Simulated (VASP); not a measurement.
# CdTe, partial densities of the band edges: which settings are enough?

CdTe, F-43m (no. 216), 2 atoms in the cell. R2SCAN, partial densities of the band edges; PAW potentials Te, Cd (PBE set). VASP 6.6.1.

Wanted: valence top by element within 0.01 shares; conduction bottom by element within 0.01 shares; evenness of the valence-top density within 0.02 (∫n)²/(V∫n²); evenness of the conduction-bottom density within 0.02 (∫n)²/(V∫n²).

POSCAR:
```
CdTe
1.0
    0.0000000000      3.2050000000      3.2050000000
    3.2050000000      0.0000000000      3.2050000000
    3.2050000000      3.2050000000      0.0000000000
Te Cd
1 1
Direct
    0.7500000000      0.7500000000      0.7500000000
    0.0000000000      0.0000000000      0.0000000000
```

The series start from Cutoff ENCUT (eV): 500; k mesh: 4 × 4 × 4; PREC: Accurate; ISYM: -1. Each series keeps the choices made before it, and each single choice may use up half of a tolerance. Times cover all steps of a run.

## Cutoff ENCUT (eV)

| Cutoff ENCUT (eV) | Valence top by element, largest deviation (shares) | Conduction bottom by element, largest deviation (shares) | Evenness of the valence-top density ((∫n)²/(V∫n²)) | Evenness of the conduction-bottom density ((∫n)²/(V∫n²)) |
|---|---|---|---|---|
| 300 | 0.000 | 0.000 | 0.321 | 0.492 |
| 400 | 0.000 | 0.000 | 0.321 | 0.492 |
| 500 | 0.000 | 0.000 | 0.321 | 0.492 |
| 700 (reference) | 0.000 | 0.000 | 0.321 | 0.492 |

Chosen: 300, the loosest value from which every tighter one stays within half of the tolerance.

## k mesh

| k mesh | Valence top by element, largest deviation (shares) | Conduction bottom by element, largest deviation (shares) | Evenness of the valence-top density ((∫n)²/(V∫n²)) | Evenness of the conduction-bottom density ((∫n)²/(V∫n²)) | Time (s) |
|---|---|---|---|---|---|
| 3 × 3 × 3 | 0.000 | 0.001 | 0.322 | 0.491 | 64 |
| 4 × 4 × 4 | 0.000 | 0.000 | 0.321 | 0.492 | 117 |
| 5 × 5 × 5 | 0.000 | 0.000 | 0.321 | 0.493 | 229 |
| 6 × 6 × 6 (reference) | 0.000 | 0.000 | 0.321 | 0.493 | 328 |

Chosen: 3 × 3 × 3.

## PREC

| PREC | Valence top by element, largest deviation (shares) | Conduction bottom by element, largest deviation (shares) | Evenness of the valence-top density ((∫n)²/(V∫n²)) | Evenness of the conduction-bottom density ((∫n)²/(V∫n²)) |
|---|---|---|---|---|
| Accurate | 0.000 | 0.000 | 0.322 | 0.491 |
| Normal | 0.000 | 0.000 | 0.322 | 0.491 |
| Single | 0.000 | 0.000 | 0.322 | 0.491 |

Chosen: Normal; it ran faster than the first row here, though the host's load varied.

## ISYM

| ISYM | Valence top by element, largest deviation (shares) | Conduction bottom by element, largest deviation (shares) | Evenness of the valence-top density ((∫n)²/(V∫n²)) | Evenness of the conduction-bottom density ((∫n)²/(V∫n²)) | Time (s) |
|---|---|---|---|---|---|
| -1 | 0.000 | 0.000 | 0.322 | 0.491 | 37 |
| 2 | 0.000 | 0.000 | 0.322 | 0.491 | 18 |

Chosen: 2.

## All choices together

| Input | Valence top by element, largest deviation (shares) | Conduction bottom by element, largest deviation (shares) | Evenness of the valence-top density ((∫n)²/(V∫n²)) | Evenness of the conduction-bottom density ((∫n)²/(V∫n²)) |
|---|---|---|---|---|
| program defaults, k points 0.5 per Å apart (naive) | 0.000 | 0.000 | 0.321 | 0.492 |
| chosen settings | 0.000 | 0.001 | 0.322 | 0.491 |
| reference settings throughout | 0.000 | 0.000 | 0.321 | 0.493 |

The tolerance is met.

Values of the reference run: Valence top by element: 0.8063, 0.1937 in the order of the elements; Conduction bottom by element: 0.3384, 0.6616 in the order of the elements.

## The input

INCAR.step1:
```
PREC = Normal
ENCUT = 300
EDIFF = 1E-6
ISMEAR = 0
SIGMA = 0.02
LASPH = True
LREAL = False
ALGO = Normal
NELM = 120
LWAVE = True
LCHARG = False
NBANDS = 16
KPAR = 2
METAGGA = R2SCAN
LMIXTAU = True
ISYM = 2
```

INCAR.step2, as INCAR.step1 but for:
```
- LWAVE = True
- KPAR = 2
+ ISTART = 1
+ LWAVE = False
+ LPARD = True
+ IBAND = 7 8 9
+ KPUSE = 1
```

INCAR.step3, as INCAR.step2 but for:
```
- IBAND = 7 8 9
+ IBAND = 10
```

INCAR.step4, as INCAR.step3 but for:
```
- IBAND = 10
- KPUSE = 1
+ NBMOD = -2
+ EINT = 0.4857 2.4867
```

INCAR.step5, as INCAR.step4 but for:
```
- NBMOD = -2
- EINT = 0.4857 2.4867
+ IBAND = 9 10
+ LSEPB = True
```

KPOINTS:
```
Automatic mesh
0
Gamma
  3 3 3
  0 0 0
```

Commands (each step's output is kept before the next begins):
```
cat potpaw_PBE.64/Te/POTCAR potpaw_PBE.64/Cd/POTCAR > POTCAR
cp INCAR.step1 INCAR
mpirun -np 2 vasp_std > vasp.out
cp INCAR.step2 INCAR
mpirun -np 1 vasp_std > vasp.out
mv PARCHG PARCHG.valence_top
cp INCAR.step3 INCAR
mpirun -np 1 vasp_std > vasp.out
mv PARCHG PARCHG.conduction_bottom
cp INCAR.step4 INCAR
mpirun -np 1 vasp_std > vasp.out
mv PARCHG PARCHG.top_2_eV_of_the_valence_band
cp INCAR.step5 INCAR
mpirun -np 1 vasp_std > vasp.out
```

The naive input happens to agree within the tolerance here, in 11 s.

Limits: spin-orbit coupling is left out, which changes bands, gaps and masses where heavy elements take part.

The chosen input took VASP 6.6.1 18 s on 2 cores (Intel Xeon Platinum 8259CL @ 2.50GHz (Skylake/Cascade Lake)), a shared host.
